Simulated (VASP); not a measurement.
# VN in VASP: relaxation of the atoms with PBE

Aim: the relaxation of the atoms of VN with PBE.

All numbers are computed with VASP 6.6.1; they aren't measurements. Logs are shortened: lines on timing, memory, paths and dates and some standing lists are left out, and cuts for length are marked.

## 1. The slab as given

The cell holds a slab with vacuum, 8 atoms: a = 2.912 Å, b = 2.912 Å, c = 30.003 Å, α = 90.00°, β = 90.00°, γ = 90.00°.

The cell was built by a generator and needn't be a form met in nature.

## 2. Relaxation of the atoms, PBE

Contents of INCAR:

```
ALGO = Normal
DIPOL = 0.5 0.5 0.500
EDIFF = 1E-6
EDIFFG = -0.02
ENCUT = 520
GGA = PE
IBRION = 2
IDIPOL = 3
ISIF = 2
ISMEAR = 1
KPAR = 2
LASPH = True
LCHARG = False
LDIPOL = True
LREAL = False
LWAVE = False
NELM = 120
NSW = 90
PREC = Accurate
SIGMA = 0.1
```

Contents of KPOINTS:

```
k-points
0
Gamma
  11 11 1
```

Contents of POSCAR:

```
VN
1.0
    2.9124880100      0.0000000000      0.0000000000
    0.0000000000      2.9124880100      0.0000000000
    0.0000000000      0.0000000000     30.0033842800
V N
4 4
Selective dynamics
Direct
    0.0000000000      0.0000000000      0.3970396100  F F F
    0.5000000000      0.5000000000      0.4656798700  T T T
    0.0000000000      0.0000000000      0.5343201300  T T T
    0.5000000000      0.5000000000      0.6029603900  T T T
    0.5000000000      0.5000000000      0.3970396100  F F F
    0.0000000000      0.0000000000      0.4656798700  T T T
    0.5000000000      0.5000000000      0.5343201300  T T T
    0.0000000000      0.0000000000      0.6029603900  T T T
```

Potentials or basis: VASP PAW PBE potentials, release 64 (V_sv, N).

On the command line:

```
cat potpaw_PBE.64/V_sv/POTCAR potpaw_PBE.64/N/POTCAR > POTCAR
mpirun -np 2 vasp_std > vasp.out
```

OUTCAR:

```text
EDIFF = 1E-6
   EDIFFG = -0.02
   ENCUT = 520
   GGA = PE
   IBRION = 2
   ISIF = 2
   ISMEAR = 1
   LASPH = True
   LREAL = False
   NELM = 120
   NSW = 90
   PREC = Accurate

 ion  position               nearest neighbor table
   1  0.000  0.000  0.397-   5 2.06   5 2.06   5 2.06   5 2.06   6 2.06   2 2.91   2 2.91   2 2.91
                             2 2.91
   2  0.500  0.500  0.466-   6 2.06   6 2.06   6 2.06   6 2.06   7 2.06   5 2.06   3 2.91   3 2.91
                             3 2.91   3 2.91   1 2.91   1 2.91   1 2.91   1 2.91
   3  0.000  0.000  0.534-   7 2.06   7 2.06   7 2.06   7 2.06   6 2.06   8 2.06   2 2.91   2 2.91
                             2 2.91   2 2.91   4 2.91   4 2.91   4 2.91   4 2.91
   4  0.500  0.500  0.603-   8 2.06   8 2.06   8 2.06   8 2.06   7 2.06   3 2.91   3 2.91   3 2.91
                             3 2.91
   5  0.500  0.500  0.397-   1 2.06   1 2.06   1 2.06   1 2.06   2 2.06
   6  0.000  0.000  0.466-   2 2.06   2 2.06   2 2.06   2 2.06   3 2.06   1 2.06
   7  0.500  0.500  0.534-   3 2.06   3 2.06   3 2.06   3 2.06   2 2.06   4 2.06
   8  0.000  0.000  0.603-   4 2.06   4 2.06   4 2.06   4 2.06   3 2.06

  LATTYP: Found a simple tetragonal cell.
 ALAT       =     2.9124880100
 C/A-ratio  =    10.3016335782

  Lattice vectors:

 A1 = (   2.9124880100,   0.0000000000,   0.0000000000)
 A2 = (   0.0000000000,   2.9124880100,   0.0000000000)
 A3 = (   0.0000000000,   0.0000000000,  30.0033842800)

Analysis of symmetry for initial positions (statically):
=====================================================================
 Subroutine PRICEL returns:
 Original cell was already a primitive cell.

 Routine SETGRP: Setting up the symmetry group for a
 simple tetragonal supercell.

 Subroutine GETGRP returns: Found 16 space group operations
 (whereof  8 operations were pure point group operations)
 out of a pool of 16 trial point group operations.

The static configuration has the point symmetry C_4v.
 The point group associated with its full space group is D_4h.

Analysis of symmetry for dynamics (positions and initial velocities):
=====================================================================
 Subroutine PRICEL returns:
 Original cell was already a primitive cell.

 Routine SETGRP: Setting up the symmetry group for a
 simple tetragonal supercell.

 Subroutine GETGRP returns: Found 16 space group operations
 (whereof  8 operations were pure point group operations)
 out of a pool of 16 trial point group operations.

The dynamic configuration has the point symmetry C_4v.
 The point group associated with its full space group is D_4h.

Analysis of constrained symmetry for selective dynamics:
=====================================================================
 Subroutine PRICEL returns:
 Original cell was already a primitive cell.

 Routine SETGRP: Setting up the symmetry group for a
 simple tetragonal supercell.

 Subroutine GETGRP returns: Found  8 space group operations
 (whereof  8 operations were pure point group operations)
 out of a pool of 16 trial point group operations.

The constrained configuration has the point symmetry C_4v.

 Subroutine INISYM returns: Found  8 space group operations
 (whereof  8 operations are pure point group operations),
 and found     1 'primitive' translations

----------------------------------------------------------------------------------------

                                     Primitive cell

  volume of cell :     254.5063

  direct lattice vectors                    reciprocal lattice vectors
     2.912488010  0.000000000  0.000000000     0.343349053  0.000000000  0.000000000
     0.000000000  2.912488010  0.000000000     0.000000000  0.343349053  0.000000000
     0.000000000  0.000000000 30.003384280     0.000000000  0.000000000  0.033329573

  length of vectors
     2.912488010  2.912488010 30.003384280     0.343349053  0.343349053  0.033329573

  position of ions in fractional coordinates (direct lattice)
     0.000000000  0.000000000  0.397039610
     0.500000000  0.500000000  0.465679870
     0.000000000  0.000000000  0.534320130
     0.500000000  0.500000000  0.602960390
[... 76 lines left out ...]
   ICHARG =      2    charge: 1-file 2-atom 10-const
   ISPIN  =      1    spin polarized calculation?
   LNONCOLLINEAR =      F non collinear calculations
   LSORBIT =      F    spin-orbit coupling
   LASPH  =      T    aspherical Exc in radial PAW
   ENCUT  =  520.0 eV  38.22 Ry    6.18 a.u.   5.42  5.42 55.79*2*pi/ulx,y,z
   NELM   =    120;   NELMIN=  2; NELMDL= -5     # of ELM steps
   EDIFF  = 0.1E-05   stopping-criterion for ELM
   LREAL  =      F    real-space projection
   EDIFFG = -.2E-01   stopping-criterion for IOM
   NSW    =     90    number of steps for IOM
   IBRION =      2    ionic relax: 0-MD 1-quasi-New 2-CG
   NFREE  =      1    steps in history (QN), initial steepest desc. (CG)
   ISIF   =      2    stress and relaxation
   ISYM   =      2    0-nonsym 1-usesym 2-fastsym
   POTIM  = 0.5000    time-step for ionic-motion
   TEBEG  =    0.0;   TEEND  =   0.0 temperature during run
   PSTRESS=    0.0 pullay stress
   NELECT =      72.0000    total number of electrons
   NUPDOWN=      -1.0000    fix difference up-down
   EMIN   =  10.00;   EMAX   =-10.00  energy-range for DOS
   EFERMI =   0.00;   METHOD = LEGACY
   ISMEAR =     1;   SIGMA  =   0.10  broadening in eV -4-tet -1-fermi 0-gaus
   EFERMI_NEDOS =   21; number of points for ismear=-14 and -15
   IALGO  =     38    algorithm
   IMIX   =      4    mixing-type and parameters
     AMIX     =   0.40;   BMIX     =  1.00
     AMIX_MAG =   1.60;   BMIX_MAG =  1.00
  volume/ion in A,a.u.               =      31.81       214.69
  Fermi-wavevector in a.u.,A,eV,Ry     =   1.074697  2.030883 15.714379  1.154974
  Thomas-Fermi vector in A             =   2.210533
   LORBIT       =      0    0 simple, 1 ext, 2 COOP (PROOUT), +10 PAW based schemes
   GGA     = PE    functional components
   LHFCALC =     F    Hartree Fock is set to
   AEXX    =    0.0000 exact exchange contribution
   IVDW    =     0    specifies the selected vdW correction
   LEPSILON=     F    determine dielectric tensor
   LRPA    =     F    only Hartree local field effects (RPA)
 conjugate gradient relaxation of ions
 non-spin polarized calculation
 Methfessel and Paxton  Order N= 1 SIGMA  =   0.10
  energy-cutoff  :      520.00
  volume of cell :      254.51
 maximum number of plane-waves:      6914
 NGX is ok and might be reduce to    24
   NGX = 11   NGY = 11   NGZ =111

--------------------------------------- Ionic step        1  -------------------------------------------

 number of electron      72.0000012 magnetization

 Free energy of the ion-electron system (eV)
  ---------------------------------------------------
  ext. energy  EPLUGINS =         0.00000000
  ---------------------------------------------------
  free energy    TOTEN  =       -75.85782844 eV

  energy without entropy =      -75.86182922  energy(sigma->0) =      -75.85916203

------------------------ aborting loop because EDIFF is reached ----------------------------------------

  FORCE on cell =-STRESS in cart. coord.  units (eV):
  Direction    XX          YY          ZZ          XY          YZ          ZX
  --------------------------------------------------------------------------------------
  -------------------------------------------------------------------------------------
  Total       -6.1163012     -6.1163012     -3.3811159      0.0000000      0.0000000     -0.0000000
  in kB      -38.5035620    -38.5035620    -21.2849241      0.0000000      0.0000000     -0.0000000
  external PRESSURE =     -32.7640160 kB  Pullay stress =       0.0000000 kB
[... 107 lines left out ...]
  FREE ENERGIE OF THE ION-ELECTRON SYSTEM (eV)
  ---------------------------------------------------
  free  energy   TOTEN  =       -76.1903462652 eV

  energy  without entropy=      -76.1901418690  energy(sigma->0) =      -76.19027813

 dipolmoment           0.000000      0.000000     -0.004302 electrons x Angstroem

[... ionic steps 4 to 12 ...]

--------------------------------------- Ionic step       13  -------------------------------------------

 number of electron      72.0000013 magnetization

------------------------ aborting loop because EDIFF is reached ----------------------------------------

 vacuum level on the upper side and lower side of the slab       (xc-potential included)        -0.015        -0.398

  FORCE on cell =-STRESS in cart. coord.  units (eV):
  Direction    XX          YY          ZZ          XY          YZ          ZX
  --------------------------------------------------------------------------------------
  -------------------------------------------------------------------------------------
  Total       -6.1322785     -6.1322785      0.0343116      0.0000000      0.0000000      0.0000000
  in kB      -38.6041428    -38.6041428      0.2159995      0.0000000      0.0000000      0.0000000
  external PRESSURE =     -25.6640954 kB  Pullay stress =       0.0000000 kB
[... 71 lines left out ...]
--------------------------------------- Ionic step       15  -------------------------------------------

 number of electron      72.0000014 magnetization

 dipolmoment           0.000000      0.000000      0.019348 electrons x Angstroem

 Free energy of the ion-electron system (eV)
  ---------------------------------------------------
  ext. energy  EPLUGINS =         0.00000000
  ---------------------------------------------------
  free energy    TOTEN  =       -76.23374389 eV

  energy without entropy =      -76.23169149  energy(sigma->0) =      -76.23305976

 E-fermi :   0.6359     XC(G=0):  -4.3716

 val. band max:        0.6252948123   @ k =   0.2727   0.1818   0.0000
 cond. band min:       0.6386756141   @ k =   0.1818   0.0000   0.0000
 fundamental gap:      0.0133808019
 Fermi energy:         0.6359466746

 k-point     1 :       0.0000    0.0000    0.0000
  band No.  band energies     occupation
      1     -64.6621      2.00000
      2     -64.6274      2.00000
      3     -64.5847      2.00000
      4     -64.5304      2.00000
      5     -38.6341      2.00000
      6     -38.5361      2.00000
[... 955 lines left out ...]
     42       1.9514     -0.00000
     43       1.9753     -0.00000

------------------------ aborting loop because EDIFF is reached ----------------------------------------

 vacuum level on the upper side and lower side of the slab       (xc-potential included)         0.099        -0.285

  FORCE on cell =-STRESS in cart. coord.  units (eV):
  Direction    XX          YY          ZZ          XY          YZ          ZX
  --------------------------------------------------------------------------------------
  -------------------------------------------------------------------------------------
  Total       -6.1860866     -6.1860866     -0.1133346      0.0000000      0.0000000      0.0000000
  in kB      -38.9428776    -38.9428776     -0.7134683      0.0000000      0.0000000      0.0000000
  external PRESSURE =     -26.1997412 kB  Pullay stress =       0.0000000 kB
[... 23 lines left out ...]
  FREE ENERGIE OF THE ION-ELECTRON SYSTEM (eV)
  ---------------------------------------------------
  free  energy   TOTEN  =       -76.2337438930 eV

  energy  without entropy=      -76.2316914853  energy(sigma->0) =      -76.23305976

 reached required accuracy - stopping structural energy minimisation

 vacuum level on the upper side and lower side of the slab         4.378         3.990
```

Wall time 20 min (2 MPI ranks of Intel Xeon 6975P-C (Granite Rapids), shared host); peak memory 0.48 GiB.

What came out:

- Free energy: -76.2337 eV
- Energy gained by relaxing: 47.0 meV/atom
- Ionic steps: 15
- Band gap on the k mesh: none (metal or under the smearing width)

The path:
```
step  energy change (eV)  largest force (eV/Å)  pressure (GPa)
   1              0.0000                2.4933           -3.28
   2             -0.3308                2.0948           -2.83
   3             -0.3325                2.0638           -2.77
   4             -0.3645                1.9946           -2.90
   5             -0.3720                1.9221           -2.98
   6             -0.3720                1.9181           -2.98
   7             -0.3736                1.9140           -2.92
   8             -0.3739                1.9083           -2.87
   9             -0.3743                1.9076           -2.86
  10             -0.3743                1.9075           -2.85
  11             -0.3746                1.9014           -2.82
  12             -0.3753                1.8837           -2.73
  13             -0.3756                1.8450           -2.57
  14             -0.3757                1.8576           -2.62
  15             -0.3759                1.8310           -2.62
```

Final structure:
```
V N
1.0
     2.91249    0.00000    0.00000
     0.00000    2.91249    0.00000
     0.00000    0.00000   30.00338
V N
4 4
Cartesian
  0.0000 0.0000 11.9125
  1.4562 1.4562 13.8902
  0.0000 0.0000 16.0517
  1.4562 1.4562 17.9176
  1.4562 1.4562 11.9125
  0.0000 0.0000 13.8896
  1.4562 1.4562 16.0055
  0.0000 0.0000 18.1706
```

Caveat: the run has no spin polarisation.
